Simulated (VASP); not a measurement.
## Cu$_{2}$O (strained antifluorite), r²SCAN single-point calculation: VASP's output and the unnamed code's

POSCAR

```
O  Cu
 1.0000000000000000
     0.0000000000000000    2.5465465617000000    2.5465465617000000
     2.4828828977000001    0.0000000000000000    2.5465465617000000
     2.4828828977000001    2.5465465617000000    0.0000000000000000
 O   Cu
   1   2
Cartesian
  0.0000000000000000  0.0000000000000000  0.0000000000000000
  1.2414414488500003  1.2732732808500002  1.2732732808500002
  3.7243243465500013  3.8198198425500012  3.8198198425500012
```

VASP ran with the recommended PBE PAW datasets (28 valence electrons in the cell).

From OUTCAR

```
k-points           NKPTS =     59   k-points in BZ     NKDIM =     59   number of bands    NBANDS=     21

   NELECT =      28.0000    total number of electrons

   dimension x,y,z NGX =    28 NGY =   28 NGZ =   28
   dimension x,y,z NGXF=    56 NGYF=   56 NGZF=   56

  energy-cutoff  :      520.00
  volume of cell :       32.20
      direct lattice vectors                 reciprocal lattice vectors
     0.000000000  2.546546562  2.546546562    -0.201378809  0.196344338  0.196344338
     2.482882898  0.000000000  2.546546562     0.201378809 -0.196344338  0.196344338
     2.482882898  2.546546562  0.000000000     0.201378809  0.196344338 -0.196344338

 k-points in reciprocal lattice and weights: KPOINTS created by Atomic Simulation Env
   0.00000000  0.00000000  0.00000000       0.002
   0.12500000  0.00000000  0.00000000       0.016
   0.25000000  0.00000000  0.00000000       0.016
   0.37500000  0.00000000  0.00000000       0.016
   0.50000000  0.00000000  0.00000000       0.008
   0.12500000  0.12500000  0.00000000       0.008
   0.25000000  0.12500000  0.00000000       0.031
   0.37500000  0.12500000  0.00000000       0.031
   ...

 E-fermi :   6.2317

 k-point     1 :       0.0000    0.0000    0.0000
  band No.  band energies     occupation
      1     -14.2190      2.00000
      2       0.3904      2.00000
      3       0.3905      2.00000
      4       0.4649      2.00000
      5       3.0062      2.00000
      6       3.1759      2.00000
      7       3.2275      2.00000
      8       5.2656      2.00000
      9       5.3169      2.00000
     10       5.3170      2.00000
     11       5.7968      2.00000
     12       5.8850      2.00000
     13       6.1234      1.99112
     14       6.1235      1.99111
     15       6.2477      0.61867
     16      14.6927      0.00000
     17      14.8790      0.00000
     18      14.8792      0.00000
     19      21.2794      0.00000
     20      21.2794      0.00000
     21      21.9375      0.00000

 k-point     2 :       0.1250    0.0000    0.0000
  band No.  band energies     occupation
      1     -14.1671      2.00000
      2       0.0308      2.00000
      3       0.4308      2.00000
      4       0.4877      2.00000
      5       3.1743      2.00000
      6       3.2459      2.00000
      7       3.7860      2.00000
      8       5.0735      2.00000
      9       5.2042      2.00000
     10       5.2163      2.00000
     11       5.6525      2.00000
     12       5.7228      2.00000
     13       6.1403      1.97952
     14       6.1477      1.97039
     15       6.2297      1.04876
     16      13.8089      0.00000
     17      15.0801      0.00000
     18      15.1342      0.00000
     19      20.5763      0.00000
     20      20.6535      0.00000
     21      21.2151      0.00000

 k-point     3 :       0.2500    0.0000    0.0000
  band No.  band energies     occupation
      1     -14.0397      2.00000
      2      -0.5289      2.00000
      3       0.5303      2.00000
      4       0.6003      2.00000
      5       3.4107      2.00000
      6       3.4568      2.00000
      7       4.6536      2.00000
      8       4.8781      2.00000
      9       4.9677      2.00000
     10       4.9698      2.00000
     11       5.2838      2.00000
     12       5.3125      2.00000
     13       6.1892      1.78622
     14       6.2137      1.42148
     15       6.2366      0.87713
     16      12.1619      0.00000
     17      15.5973      0.00000
     18      15.7129      0.00000
     19      19.7375      0.00000
     20      20.1132      0.00000
     21      20.4727      0.00000

 k-point     4 :       0.3750    0.0000    0.0000
  band No.  band energies     occupation
      1     -13.9094      2.00000
      2      -0.8734      2.00000
      3       0.6335      2.00000
      4       0.7199      2.00000
      5       3.7696      2.00000
      6       3.7920      2.00000
      7       4.3203      2.00000
      8       4.7034      2.00000
      9       4.7041      2.00000
     10       4.8272      2.00000
     11       4.8368      2.00000
     12       5.0844      2.00000
     13       6.2329      0.96888
     14       6.2376      0.85377
     15       6.9761      0.00000
     16      10.9561      0.00000
     17      15.7667      0.00000
     18      16.0681      0.00000
     19      19.2884      0.00000
     20      20.4264      0.00000
     21      20.6159      0.00000

 ...

  Total        1.0494202      0.7864343      0.7864343      0.0000000      0.0000000      0.0000000
  in kB       52.2120233     39.1276319     39.1276319      0.0000000      0.0000000      0.0000000
  external PRESSURE =      43.4890957 kB  Pullay stress =       0.0000000 kB

 POSITION                                       TOTAL-FORCE (eV/Angst)
 -----------------------------------------------------------------------------------
      0.00000      0.00000      0.00000        -0.000000      0.000000     -0.000000
      1.24144      1.27327      1.27327        -0.000000      0.000000      0.000000
      3.72432      3.81982      3.81982         0.000000     -0.000000     -0.000000
 -----------------------------------------------------------------------------------
    total drift:                                0.000000      0.000000      0.000000

  FREE ENERGIE OF THE ION-ELECTRON SYSTEM (eV)
  ---------------------------------------------------
  free  energy   TOTEN  =       -27.5232656247 eV

  energy  without entropy=      -27.5173171420  energy(sigma->0) =      -27.52029138
```

The two codes use different PAW datasets and cutoffs. VASP's cell holds 28 valence electrons and the unnamed code's 44. The unnamed code's stress includes a Pulay correction; VASP's doesn't.

**Question.** What does the unnamed code give for the same cell and level of theory?

**Answer.** gap between bands v and c -0.14 eV (bands overlap: a metal); least direct gap 0.01 eV; pressure 3.7 GPa.

The unnamed code printed

```
SCF 1 converged in 10 iterations: F = -13828.302655 eV  dr2 = 3.51e-10
  greatest PAW one-centre occupation: 1.002 electrons in one spin orbital (limit 2), on the Cu atom at site 2 (counted from 0), in its partial waves of l = 0
NSCF: frozen V_eff on 8 k-points
SCF converged after 10 iterations
Free energy (F): -13828.302655 eV
Harris-Foulkes:  -13828.302655 eV  (|F-HF|=5.88e-10)
Internal energy: -13828.296617 eV  (E = F + TS)
E sigma→0 (E₀):  -13828.299636 eV
Entropy (-TS):   -0.006038 eV (-2.013 meV/atom)
Fermi energy:    13.327435 eV
--- Per-component energies (eV) ---
  E_band       = -832.454098
  E_kinetic    = 685.570262
  E_local      = -10030.010840  (includes V_loc(G=0)·N_el)
  E_nonlocal   = 1881.108054
  E_hartree    = 4272.726470
  E_xc         = -191.985871
  E_vxc        = -277.414722  (∫ρ·V_xc dr)
  E_paw        = -3848.469775  (= ΣΔE_a)
  E_vpaw       = -1654.230905  (= ΣTr[D̂ρ^β])
  E_aug_tail   = 0.001175  (compensation charges beyond the density's cutoff)
  E_vtau       = 17.071062  (kinetic-family band-sum trace: ∫τ·v_τ [+ j·A + Jᵃ·Aᵃ] dr)
  E_ewald      = -6596.601938
  E_core_change = -0.634155  (= ΣΔE_core)
  E_smearing   = -0.006038  (= −TS)
  E_closure    = -0.000000  (closes the sum)
  Σ components = -13828.302655   (vs F -13828.302655, Δ=0.00e0)
--- Forces (eV/Å), atoms counted from 1 ---
  atom   1  O      0.00000000     0.00000000     0.00000000
  atom   2  Cu     0.00000000     0.00000000     0.00000000
  atom   3  Cu     0.00000000     0.00000000    -0.00000000
  max |Σ_I F_I| component: 2.08e-17 eV/Å
--- Stress (GPa, compression-positive) ---
        4.522931       0.000000       0.000000
        0.000000       3.282414       0.000000
        0.000000       0.000000       3.282414
  P = ⅓ Tr σ = 3.6959 GPa (36.959 kbar)
--- Band table (eV; the first three rows and the last of 59) ---
  k-point 0: bands = ["-101.8284", "-101.8099", "-57.7357", "-57.7173", "-57.7173", "-57.6699", "-57.6699", "-57.6657", "-7.1259", "7.4835", "7.4835", "7.5578", "10.1004", "10.2755", "10.3224", "12.3683", "12.4194", "12.4194", "12.8978", "12.9866", "13.2175", "13.2175", "13.3422", "21.8043", "21.9902", "21.9902"]
  k-point 1: bands = ["-101.8277", "-101.8106", "-57.7331", "-57.7156", "-57.7155", "-57.6719", "-57.6718", "-57.6685", "-7.0742", "7.1228", "7.5239", "7.5808", "10.2742", "10.3456", "10.8774", "12.1746", "12.3065", "12.3183", "12.7537", "12.8244", "13.2351", "13.2431", "13.3250", "20.9193", "22.1894", "22.2432"]
  k-point 2: bands = ["-101.8257", "-101.8126", "-57.7258", "-57.7108", "-57.7105", "-57.6774", "-57.6770", "-57.6762", "-6.9474", "6.5625", "7.6237", "7.6937", "10.5111", "10.5567", "11.7530", "11.9747", "12.0692", "12.0717", "12.3852", "12.4144", "13.2851", "13.3095", "13.3320", "19.2674", "22.7025", "22.8179"]
  k-point 58: bands = ["-101.8191", "-101.8191", "-57.7275", "-57.7271", "-57.7013", "-57.7013", "-57.6618", "-57.6618", "-6.6583", "6.8801", "6.8801", "7.9735", "10.3968", "10.8700", "10.8700", "11.6946", "11.6946", "11.7168", "12.0944", "12.1342", "12.8262", "12.8262", "18.2755", "19.2989", "19.2989", "19.6565"]
```

The r2SCAN single point behind this (3 atoms in its input) needed 3.3 min of wall time on one MPI rank of Intel Xeon Platinum 8488C. Launch command: `mpirun -np 1 vasp_std`. The host was shared with other jobs, which can slow a run.
